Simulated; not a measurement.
Theory: DFT PBE, scalar-relativistic, plane waves, PAW. Settings: cutoff 420 eV, Γ-centred meshes spaced at most about 0.3 Å⁻¹, and about 0.25 Å⁻¹ or finer for metals (2π included), Gaussian smearing. No spin polarisation.

The zero of energy is the elements' standard structures at the same level; no fitted shifts are applied.

All energies are static (0 K, no zero-point motion). Larger cells and other orderings weren't all tried, so the list isn't exhaustive. The reference form of C is held partly by dispersion forces, which this level lacks.

A search for Ti₃C gave 6 distinct relaxed structures. Coordination counts Ti atoms around C (those within 1.25 times the shortest such distance or 1.15 times the sum of covalent radii). Cells relaxed within their symmetry can be saddle points.

**Question.** What is the best candidate for Ti₃C?

**Answer.** The one with space group P-3m1 (No. 164), reached from: a cell proposed by chemical analogy. It has a = 3.044 Å, c = 7.179 Å, 14.4 Å³/atom, no gap on the mesh. Ti on a site of symmetry 3m has 3 C at 2.11 Å and 12 Ti at 2.92–3.04 Å; Ti on a site of symmetry -3m has 12 Ti at 2.99–3.04 Å and 2 C at 3.59 Å; C is surrounded by 6 Ti at 2.11 Å, 6 C at 3.04 Å and 8 Ti at 3.59–3.70 Å. Its energy over the elements is −0.44 eV/atom. Whether it is stable depends on the other phases of the system, which aren't compared here. An observed structure of this formula, if there is one, may be missing.

```
Ti C
1.0
     3.04394    0.00000    0.00000
    -1.52197    2.63613    0.00000
     0.00000    0.00000    7.17916
Ti C
3 1
Direct
  0.33333 0.66667 0.16266
  0.66667 0.33333 0.83734
  0.00000 0.00000 0.50000
  0.00000 0.00000 0.00000
```

**Question.** How much higher is the Immm structure with 14.7 Å³/atom and coordination C 6 (reached from: a cell proposed by chemical analogy)?

**Answer.** 14 meV/atom. It has no gap on its mesh.

**Question.** How much higher is the P6_322 structure with 14.5 Å³/atom and coordination C 6 (reached from: a cell proposed by chemical analogy)?

**Answer.** 32 meV/atom. It has no gap on its mesh.
